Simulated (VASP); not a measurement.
# TiO₂: extra electron on Ti

TiO₂, I4_1/amd (no. 141), 72 atoms in the cell. PBE, DFT+U, excess carrier in a supercell; PAW potentials Ti_sv, O (PBE set).

Charge (e): -1; Cation: Ti.

## Input

INCAR.step1:
```
SYSTEM = TiO2
ALGO = Normal
EDIFF = 1E-7
EDIFFG = -0.005
ENCUT = 600
IBRION = 2
ISIF = 3
ISMEAR = 0
KPAR = 4
LASPH = .True.
LCHARG = .False.
LDAU = .True.
LDAUJ = 0 0
LDAUL = 2 -1
LDAUTYPE = 2
LDAUU = 2 0
LMAXMIX = 4
LREAL = .False.
LWAVE = .False.
NELM = 100
NSW = 30
PREC = Accurate
SIGMA = 0.05
```

INCAR.step2:
```
SYSTEM = TiO2
ALGO = Normal
EDIFF = 1E-6
ENCUT = 460
ISMEAR = 0
KPAR = 2
LASPH = .True.
LCHARG = .False.
LDAU = .True.
LDAUJ = 0 0
LDAUL = 2 -1
LDAUTYPE = 2
LDAUU = 2 0
LMAXMIX = 4
LORBIT = 11
LREAL = Auto
LWAVE = .False.
NCORE = 4
NELM = 100
PREC = Accurate
SIGMA = 0.05
```

INCAR.step3, as INCAR.step2 but for:
```
+ ISPIN = 2
+ MAGMOM = 0.042 0.042 0.042 0.042 0.042 0.042 0.042 0.042 0.042 0.042 0.042 0.042 0.042 0.042 0.042 0.042 0.042 0.042 0.042 0.042 0.042 0.042 0.042 0.042 0.0 0.0 0.0 0.0 0.0 0.0 0.0 0.0 0.0 0.0 0.0 0.0 0.0 0.0 0.0 0.0 0.0 0.0 0.0 0.0 0.0 0.0 0.0 0.0 0.0 0.0 0.0 0.0 0.0 0.0 0.0 0.0 0.0 0.0 0.0 0.0 0.0 0.0 0.0 0.0 0.0 0.0 0.0 0.0 0.0 0.0 0.0 0.0
+ NELECT = 577.0
+ NUPDOWN = 1
```

INCAR.step4:
```
SYSTEM = TiO2
ALGO = Normal
EDIFF = 1E-6
EDIFFG = -0.04
ENCUT = 460
IBRION = 2
ISMEAR = 0
ISPIN = 2
ISYM = 0
KPAR = 2
LASPH = .True.
LCHARG = .False.
LDAU = .True.
LDAUJ = 0 0
LDAUL = 2 -1
LDAUTYPE = 2
LDAUU = 2 0
LMAXMIX = 4
LORBIT = 11
LREAL = Auto
LWAVE = .False.
MAGMOM = 1.0 0.0 0.0 0.0 0.0 0.0 0.0 0.0 0.0 0.0 0.0 0.0 0.0 0.0 0.0 0.0 0.0 0.0 0.0 0.0 0.0 0.0 0.0 0.0 0.0 0.0 0.0 0.0 0.0 0.0 0.0 0.0 0.0 0.0 0.0 0.0 0.0 0.0 0.0 0.0 0.0 0.0 0.0 0.0 0.0 0.0 0.0 0.0 0.0 0.0 0.0 0.0 0.0 0.0 0.0 0.0 0.0 0.0 0.0 0.0 0.0 0.0 0.0 0.0 0.0 0.0 0.0 0.0 0.0 0.0 0.0 0.0
NCORE = 4
NELECT = 577.0
NELM = 100
NELMIN = 5
NSW = 40
NUPDOWN = 1
PREC = Accurate
SIGMA = 0.05
```

KPOINTS.step1:
```
k-points
0
Gamma
  8 8 8
```

KPOINTS.step2:
```
k-points
0
Gamma
  2 2 2
```

POSCAR.step1:
```
TiO2
1.0
   -1.8921000000      1.8921000000      4.7573000000
    1.8921000000     -1.8921000000      4.7573000000
    1.8921000000      1.8921000000     -4.7573000000
Ti O
2 4
Direct
    0.7500000000      0.2500000000      0.5000000000
    0.0000000000      0.0000000000      0.0000000000
    0.7919000000      0.7919000000      0.0000000000
    0.5419000000      0.0419000000      0.5000000000
    0.9581000000      0.4581000000      0.5000000000
    0.2081000000      0.2081000000      0.0000000000
```

POSCAR.step2:
```
TiO2
1.0
   -3.8308023962      3.8308023962      9.7185243477
    3.8308023962     -3.8308023962      9.7185243477
    5.7462035943      5.7462035943    -14.5777865216
Ti O
24 48
Direct
    0.3750000000      0.1250000000      0.1666666670
    0.3750000000      0.1250000000      0.5000000000
    0.3750000000      0.1250000000      0.8333333330
    0.3750000000      0.6250000000      0.1666666670
    0.3750000000      0.6250000000      0.5000000000
    0.3750000000      0.6250000000      0.8333333330
    0.8750000000      0.1250000000      0.1666666670
    0.8750000000      0.1250000000      0.5000000000
    0.8750000000      0.1250000000      0.8333333330
    0.8750000000      0.6250000000      0.1666666670
    0.8750000000      0.6250000000      0.5000000000
    0.8750000000      0.6250000000      0.8333333330
    0.0000000000      0.0000000000      0.0000000000
    0.0000000000      0.0000000000      0.3333333330
    0.0000000000      0.0000000000      0.6666666670
    0.0000000000      0.5000000000      0.0000000000
    0.0000000000      0.5000000000      0.3333333330
    0.0000000000      0.5000000000      0.6666666670
    0.5000000000      0.0000000000      0.0000000000
    0.5000000000      0.0000000000      0.3333333330
    0.5000000000      0.0000000000      0.6666666670
    0.5000000000      0.5000000000      0.0000000000
    0.5000000000      0.5000000000      0.3333333330
    0.5000000000      0.5000000000      0.6666666670
    0.3966557840      0.3966557840      0.0000000000
    0.3966557840      0.3966557840      0.3333333330
    0.3966557840      0.3966557840      0.6666666670
    0.3966557840      0.8966557840      0.0000000000
    0.3966557840      0.8966557840      0.3333333330
    0.3966557840      0.8966557840      0.6666666670
    0.8966557840      0.3966557840      0.0000000000
    0.8966557840      0.3966557840      0.3333333330
    0.8966557840      0.3966557840      0.6666666670
    0.8966557840      0.8966557840      0.0000000000
    0.8966557840      0.8966557840      0.3333333330
    0.8966557840      0.8966557840      0.6666666670
    0.2716557840      0.0216557840      0.1666666670
    0.2716557840      0.0216557840      0.5000000000
    0.2716557840      0.0216557840      0.8333333330
    0.2716557840      0.5216557840      0.1666666670
    0.2716557840      0.5216557840      0.5000000000
    0.2716557840      0.5216557840      0.8333333330
    0.7716557840      0.0216557840      0.1666666670
    0.7716557840      0.0216557840      0.5000000000
    0.7716557840      0.0216557840      0.8333333330
    0.7716557840      0.5216557840      0.1666666670
    0.7716557840      0.5216557840      0.5000000000
    0.7716557840      0.5216557840      0.8333333330
    0.4783442160      0.2283442160      0.1666666670
    0.4783442160      0.2283442160      0.5000000000
    0.4783442160      0.2283442160      0.8333333330
    0.4783442160      0.7283442160      0.1666666670
    0.4783442160      0.7283442160      0.5000000000
    0.4783442160      0.7283442160      0.8333333330
    0.9783442160      0.2283442160      0.1666666670
    0.9783442160      0.2283442160      0.5000000000
    0.9783442160      0.2283442160      0.8333333330
    0.9783442160      0.7283442160      0.1666666670
    0.9783442160      0.7283442160      0.5000000000
    0.9783442160      0.7283442160      0.8333333330
    0.1033442160      0.1033442160      0.0000000000
    0.1033442160      0.1033442160      0.3333333330
    0.1033442160      0.1033442160      0.6666666670
    0.1033442160      0.6033442160      0.0000000000
    0.1033442160      0.6033442160      0.3333333330
    0.1033442160      0.6033442160      0.6666666670
    0.6033442160      0.1033442160      0.0000000000
    0.6033442160      0.1033442160      0.3333333330
    0.6033442160      0.1033442160      0.6666666670
    0.6033442160      0.6033442160      0.0000000000
    0.6033442160      0.6033442160      0.3333333330
    0.6033442160      0.6033442160      0.6666666670
```

POSCAR.step4:
```
TiO2
1.0
   -3.8308023962      3.8308023962      9.7185243477
    3.8308023962     -3.8308023962      9.7185243477
    5.7462035943      5.7462035943    -14.5777865216
Ti O
24 48
Direct
    0.3750000000      0.1250000000      0.1666666670
    0.3750000000      0.1250000000      0.5000000000
    0.3750000000      0.1250000000      0.8333333330
    0.3750000000      0.6250000000      0.1666666670
    0.3750000000      0.6250000000      0.5000000000
    0.3750000000      0.6250000000      0.8333333330
    0.8750000000      0.1250000000      0.1666666670
    0.8750000000      0.1250000000      0.5000000000
    0.8750000000      0.1250000000      0.8333333330
    0.8750000000      0.6250000000      0.1666666670
    0.8750000000      0.6250000000      0.5000000000
    0.8750000000      0.6250000000      0.8333333330
    0.0000000000      0.0000000000      0.0000000000
    0.0000000000      0.0000000000      0.3333333330
    0.0000000000      0.0000000000      0.6666666670
    0.0000000000      0.5000000000      0.0000000000
    0.0000000000      0.5000000000      0.3333333330
    0.0000000000      0.5000000000      0.6666666670
    0.5000000000      0.0000000000      0.0000000000
    0.5000000000      0.0000000000      0.3333333330
    0.5000000000      0.0000000000      0.6666666670
    0.5000000000      0.5000000000      0.0000000000
    0.5000000000      0.5000000000      0.3333333330
    0.5000000000      0.5000000000      0.6666666670
    0.3966557840      0.3966557840      0.0000000000
    0.3976127190      0.4091116160      0.3409992640
    0.3966557840      0.3966557840      0.6666666670
    0.3976127190      0.8861138230      0.9923340690
    0.3966557840      0.8966557840      0.3333333330
    0.3966557840      0.8966557840      0.6666666670
    0.8966557840      0.3966557840      0.0000000000
    0.8966557840      0.3966557840      0.3333333330
    0.8966557840      0.3966557840      0.6666666670
    0.8966557840      0.8966557840      0.0000000000
    0.8966557840      0.8966557840      0.3333333330
    0.8966557840      0.8966557840      0.6666666670
    0.2670254510      0.0170254510      0.1666666670
    0.2716557840      0.0216557840      0.5000000000
    0.2716557840      0.0216557840      0.8333333330
    0.2716557840      0.5216557840      0.1666666670
    0.2716557840      0.5216557840      0.5000000000
    0.2716557840      0.5216557840      0.8333333330
    0.7716557840      0.0216557840      0.1666666670
    0.7716557840      0.0216557840      0.5000000000
    0.7716557840      0.0216557840      0.8333333330
    0.7716557840      0.5216557840      0.1666666670
    0.7716557840      0.5216557840      0.5000000000
    0.7716557840      0.5216557840      0.8333333330
    0.4829745490      0.2329745490      0.1666666670
    0.4783442160      0.2283442160      0.5000000000
    0.4783442160      0.2283442160      0.8333333330
    0.4783442160      0.7283442160      0.1666666670
    0.4783442160      0.7283442160      0.5000000000
    0.4783442160      0.7283442160      0.8333333330
    0.9783442160      0.2283442160      0.1666666670
    0.9783442160      0.2283442160      0.5000000000
    0.9783442160      0.2283442160      0.8333333330
    0.9783442160      0.7283442160      0.1666666670
    0.9783442160      0.7283442160      0.5000000000
    0.9783442160      0.7283442160      0.8333333330
    0.0908883840      0.1023872810      0.9923340690
    0.1033442160      0.1033442160      0.3333333330
    0.1033442160      0.1033442160      0.6666666670
    0.1033442160      0.6033442160      0.0000000000
    0.1033442160      0.6033442160      0.3333333330
    0.1033442160      0.6033442160      0.6666666670
    0.6033442160      0.1033442160      0.0000000000
    0.6138861770      0.1023872810      0.3409992640
    0.6033442160      0.1033442160      0.6666666670
    0.6033442160      0.6033442160      0.0000000000
    0.6033442160      0.6033442160      0.3333333330
    0.6033442160      0.6033442160      0.6666666670
```

Commands (each step's output is kept before the next begins):
```
cat potpaw_PBE.64/Ti_sv/POTCAR potpaw_PBE.64/O/POTCAR > POTCAR
cp INCAR.step1 INCAR
cp KPOINTS.step1 KPOINTS
cp POSCAR.step1 POSCAR
mpirun -np 8 vasp_std > vasp.out
rm WAVECAR CHG
cp INCAR.step2 INCAR
cp KPOINTS.step2 KPOINTS
cp POSCAR.step2 POSCAR
mpirun -np 8 vasp_std > vasp.out
rm WAVECAR CHG
cp INCAR.step3 INCAR
mpirun -np 8 vasp_std > vasp.out
rm WAVECAR CHG
cp INCAR.step4 INCAR
cp POSCAR.step4 POSCAR
mpirun -np 8 vasp_std > vasp.out
```

## Result

- Trapped less spread-out state (eV): 0.000
- Largest moment of a site (μB): 0.05
- The same in the spread-out state (μB): 0.04
- Change of that cation's bonds (Å): 0.001
- Electron's level over the valence top (eV): 2.63
- Host's gap (eV): 2.36
- Trapped: no

Supercell on the primitive cell's vectors: (2 0 0), (0 2 0), (0 0 3).

Limits: whether the electron traps hangs on U and on the cell's size; the cell is charged against a uniform background and no finite-size correction is added.

VASP 6.6.1 took 10504 s on 8 cores (AMD EPYC 9R45 (Zen 5)), a shared host.
